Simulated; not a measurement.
# ReI3 (ReO3-type structure)

Method: PBEsol, scalar-relativistic; collinear spin; PAW, 420 eV, Γ-centred 6×6×6 mesh, 0.05 eV Gaussian smearing. The datasets are the program's generated set soft_2.

```yaml
crystal:
  lattice:
    - [5.45831, 0.00000, 0.00000]
    - [0.00000, 5.45831, 0.00000]
    - [0.00000, 0.00000, 5.45831]
  atoms:
    - { symbol: Re, position: [0.00000, 0.00000, 0.00000] }
    - { symbol: I, position: [0.50000, 0.00000, 0.00000] }
    - { symbol: I, position: [0.00000, 0.00000, 0.50000] }
    - { symbol: I, position: [0.00000, 0.50000, 0.00000] }
```

This is a trial structure; measured cells of the compound in the Crystallography Open Database are in space group P21/m. The ideal cubic cell shuts out tilts of the octahedra, which such structures often take.

Magnetic state: ferromagnetic, site spin moments Re 1.98; I 0.10 μB.

The cell above was scaled in volume, its shape and atoms being fixed by the lattice's symmetry. Energies are counted from the cell above.

Cell and atoms are those of this level's equilibrium.

| V (Å³/atom) | ΔE (meV/atom) | P (GPa) | largest moment (μB) |
| --- | --- | --- | --- |
| 39.03 | 9.5 | 1.9 | 1.90 |
| 39.84 | 2.3 | 0.9 | 1.95 |
| 40.66 | 0.0 | 0.0 | 1.98 |
| 41.47 | 2.1 | -0.8 | 2.00 |
| 42.28 | 8.1 | -1.5 | 2.03 |

**Question.** What do the points give for the equilibrium volume, the bulk modulus and its pressure derivative (third-order Birch–Murnaghan)?

**Answer.** V0 = 40.65 Å³/atom, B0 = 43 GPa, B0′ isn't fixed: the energies give 5.4, and a fit of the pressures differs by over 0.35.

B0·V0 = 43.3 GPa × 40.65 Å³ = 10.99 eV/atom sets the scale: near the minimum ΔE ≈ ½ B0 V0 x², with x = V/V0 − 1, and a pressure of 0.4 GPa squeezes the volume by about 1 %. At the ends of the curve: x = −4.0 % predicts 8.7 meV/atom and the run gives 9.5; x = +4.0 % predicts 8.9 meV/atom and the run gives 8.1. The lopsidedness is anharmonic: atoms resist being pushed together more than being pulled apart.

The site moment grows with the volume while the cell's moment hardly changes: with less mixing between neighbours the spin density draws onto the magnetic atoms.

For elements this heavy, spin–orbit coupling would shift levels and gaps; it isn't included here. The run wasn't fully tested for a lower electronic state. Site moments are of spin, integrated over atomic spheres. No antiparallel order was tried. The run is a metal.

Run times: 5 of the runs behind this (inputs of 4 atoms) took 4.5 to 27 s of wall time each (median 5.2 s), on 4 threads (processor not recorded). The program was a development build.
